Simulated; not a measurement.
## LaSb (WC-type structure): what the numbers say

Level of theory: DFT, r²SCAN, scalar-relativistic, no spin polarisation; plane waves to 500 eV with PAW datasets, 10×10×8 k-mesh, Gaussian smearing of 0.05 eV; PAW files: the program's generated set soft_2.

This is a trial structure; measured cells of the compound in the Crystallography Open Database are in space group Fm-3m (rock salt).

The relaxed structure (symmetry read at 0.01 Å). Symmetry: P-6m2, No. 187, hexagonal system. Conventional cell: a = 4.487 Å, b = 4.487 Å, c = 4.126 Å, α = 90.00°, β = 90.00°, γ = 120.00°. La (site symmetry -6m2) has 6 Sb at 3.31 Å as nearest neighbours. Sb (site symmetry -6m2) has 6 La at 3.31 Å as nearest neighbours. (Shells end 15 % past the nearest neighbour.)

Results at this level of theory:

| Item | Value |
| --- | --- |
| Volume | 35.97 Å³/atom |
| Band gap | zero (semimetal) |
| Density of states at the Fermi level | about 0.0002 states/(eV·atom) (so small a value isn't resolved on this mesh) |
| Bader charges | La 1.56; Sb -1.56 e |
| f electrons (orthogonalised atomic orbitals) | La 0.18 |
| Formation energy from the elements (0 K, uncorrected) | -1.29 eV/atom |
| Bulk modulus (Birch–Murnaghan) | 51 GPa |
| Pressure derivative B0′ | 4.0 |

Problem. Should it be a metal or an insulator?

Solution. Formal charges La³⁺, Sb³⁻ balance and leave closed shells on every ion, yet the run finds no gap: the anions' valence bands overlap the cations' empty bands. Semilocal functionals make gaps too small, by up to about 1 eV in such compounds, so the real crystal may have a narrow gap or be a semimetal.

Bader charges against formal ones: La +1.56 (+3), Sb −1.56 (−3). The cations give up 52 % of the formal charge; Bader charges stay under formal ones because the anions' density reaches into the cations' basins, the more so the higher the formal charge and the softer the anion.

Problem. How stiff is it, in energy terms?

Solution. B0·V0 = 51.1 GPa × 35.96 Å³ = 11.46 eV/atom sets the scale: near the minimum ΔE ≈ ½ B0 V0 x², with x = V/V0 − 1, and a pressure of 0.5 GPa squeezes the volume by about 1 %. At the ends of the curve: x = −4.0 % predicts 9.1 meV/atom and the run gives 9.8; x = +7.0 % predicts 28.1 meV/atom and the run gives 25.1. The lopsidedness is anharmonic: atoms resist being pushed together more than being pulled apart.

Scalar-relativistic only: spin–orbit splittings of the heavy atoms' levels are missing.

Wall time of the runs with 2 atoms in the input, where recorded: r2SCAN fixed-volume relaxation (5 runs), 30 to 37 s each; r2SCAN single point, 39 s. They ran on 2 threads of Arm Neoverse V2. Launch command: `dft run input.yaml --threads 2 --pin off --max-ram 2662MiB --backend cpu --events-out ev --progress --plain --runs-dir out`. The times give a sense of scale, and aren't a controlled comparison. The hosts were shared with other jobs. The program was a development build.
